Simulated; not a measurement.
Computed with DFT PBE, scalar-relativistic, plane waves, PAW. All cells share a 420 eV cutoff and Γ-centred k meshes spaced about 0.3 Å⁻¹ or finer (0.25 for metals, 2π included). No spin polarisation.

All energies are static (0 K, no zero-point motion).

Two forms of HfZr4C3 were relaxed alike.

1.

```
CELL_PARAMETERS angstrom
1.66699 0.96244 13.42457
-1.66699 0.96244 13.42457
0.00000 -1.92488 13.42457
ATOMIC_POSITIONS crystal
Zr 0.39689 0.39689 0.39689
Zr 0.60311 0.60311 0.60311
Zr 0.19771 0.19771 0.19771
Zr 0.80229 0.80229 0.80229
Hf 0.00000 0.00000 0.00000
C 0.70061 0.70061 0.70061
C 0.29939 0.29939 0.29939
C 0.50000 0.50000 0.50000
```

2.

```
CELL_PARAMETERS angstrom
1.66412 0.96078 13.30968
-1.66412 0.96078 13.30968
0.00000 -1.92156 13.30968
ATOMIC_POSITIONS crystal
Zr 0.80031 0.80031 0.80031
Zr 0.40068 0.40068 0.40068
Zr 0.19970 0.19970 0.19970
Zr 0.59932 0.59932 0.59932
Hf 0.00000 0.00000 0.00000
C 0.09728 0.09728 0.09728
C 0.50000 0.50000 0.50000
C 0.90272 0.90272 0.90272
```

Question: Which form is favoured at zero pressure, and by what margin per atom?

Answer: Cell 1 is lower, by 71 meV/atom. Cell 1 has space group R-3m (No. 166), 16.2 Å³/atom and no gap on its mesh; cell 2 has space group R-3m (No. 166), 16.0 Å³/atom and no gap. Counting C atoms around Hf and Zr (those within 1.25 times the shortest such distance or 1.15 times the sum of covalent radii, 1.27 where that leaves under three; the shortest distance is added where it exceeds 1.18 times the sum of covalent radii; a slash parts the counts of unlike sites), cell 1 has Hf 6, Zr 3 and cell 2 has Hf 2 from 3.9 Å, Zr 3/6. In cell 1, Zr on its first site is surrounded by 3 C at 2.26 Å and 3 Hf at 3.20 Å; Hf is surrounded by 6 C at 2.36 Å and 6 Zr at 3.20 Å; C on a site of symmetry 3m has 3 Zr at 2.26 Å and 3 Hf at 2.36 Å; 2 more sites not described. In cell 2, Zr on its first site has 6 C at 2.33–2.41 Å; around Hf lie 6 Zr at 3.31 Å, 6 Hf at 3.33 Å and 2 C at 3.88 Å; C on a site of symmetry 3m is surrounded by 3 Zr at 2.26 Å, 3 Zr at 2.41 Å, 9 C at 3.33–3.37 Å and 1 Hf at 3.88 Å; 2 more sites not described. Both come from trial cells of a structure search.

Spin–orbit coupling, which can matter for Hf, is left out. Trial moments fell under 0.15 μB along the way in R-3m; another start might hold them. Cells relaxed within their symmetry can be saddle points.

Wall-clock times with 8 atoms in the input, where recorded: PBE single point (2 runs), 52 to 58 s each; PBE cell relaxation (2 runs), 4.7 to 6.1 min each. They ran on one thread of Arm Neoverse V2. Launch command: `dft run input.yaml --threads 1 --pin off --max-ram 2560MiB --backend cpu --events-out ev --progress --plain --runs-dir out`. The times give a sense of scale, and aren't a controlled comparison. The hosts were shared, so the times are rough. The program was a development build.
